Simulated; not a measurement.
**Band structure of GaAs**

```
CELL_PARAMETERS angstrom
4.04985 0.00000 0.00000
-2.02493 3.50728 0.00000
0.00000 0.00000 6.67482
ATOMIC_POSITIONS crystal
Ga 0.33333 0.66667 0.00095
Ga 0.66667 0.33333 0.50095
As 0.33333 0.66667 0.37505
As 0.66667 0.33333 0.87505
```

Atom numbers follow the list: Ga1, Ga2, As3, As4.

The structure comes from a relaxation in the same program, started in the wurtzite type, and has space group P6_3mc. Whether it is a known phase or the ground state wasn't checked.

Level of theory: DFT, PBE, all-electron LAPW, scalar-relativistic.

Numerical set-up: a Γ-centred 9×9×5 k mesh, Fermi–Dirac smearing of 0.05 eV, basis error target 1 meV/atom, no spin polarisation.

Points in fractions of the reciprocal vectors of this cell: Γ (0, 0, 0), M (0.5, 0, 0), K (0.333, 0.333, 0), A (0, 0, 0.5), L (0.5, 0, 0.5), H (0.333, 0.333, 0.5). The path joins them by straight lines in the order Γ–M–K–Γ–A–L–H–A–L; legs that retrace an earlier one aren't tabulated. Energies are in eV from the top of the valence band.

(1) Is there a gap, and where are the band edges?

(2) List the levels between -20 and 5.5 eV at the symmetry points.

Results:

(1) 0.18 eV, direct at Γ (so small a gap may close at points that the mesh and path miss).

(2) 
Γ: -14.86, -14.79 (×3), -14.78 (×2), -14.73 (×2), -14.72 (×2), -12.49, -10.88, -6.47, -1.18 (×2), -0.17, 0.00 (×2), 0.18, 0.62, 3.49 (×2), 3.84, 5.32 (×2)
M: -14.89, -14.86, -14.78 (×2), -14.76 (×2), -14.74, -14.73, -14.72, -14.72, -10.91, -10.18, -6.66, -5.69, -3.90, -2.57, -2.27, -1.15, 1.36, 2.18, 3.79, 4.55, 5.48
K: -14.88 (×2), -14.78, -14.76 (×3), -14.73 (×3), -14.72, -10.37 (×2), -6.14 (×2), -4.28, -2.89 (×2), -2.66, 2.35, 4.49 (×2)
A: -14.83 (×2), -14.79 (×4), -14.73 (×4), -11.85 (×2), -4.17 (×2), -0.67 (×4), 1.31 (×2), 4.28 (×4)
L: -14.87 (×2), -14.77 (×2), -14.77 (×2), -14.73 (×2), -14.72 (×2), -10.55 (×2), -6.52 (×2), -2.10 (×2), -1.98 (×2), 1.26 (×2), 2.96 (×2)
H: -14.87 (×2), -14.77 (×4), -14.73 (×4), -10.33 (×2), -6.53 (×2), -3.63 (×2), -1.65 (×2), 2.00 (×2), 4.75 (×2)

The run behind this (4 atoms in its input) needed 2.1 min (wall time) on one thread of Intel Xeon Platinum 8259CL (Skylake/Cascade Lake), with a peak memory of 0.56 GiB. Launch command: `dft run input.yaml --threads 1 --pin off --max-ram 3072MiB --backend cpu --events-out ev --progress --plain --runs-dir out`. The host was shared with other jobs. The program was a development build.
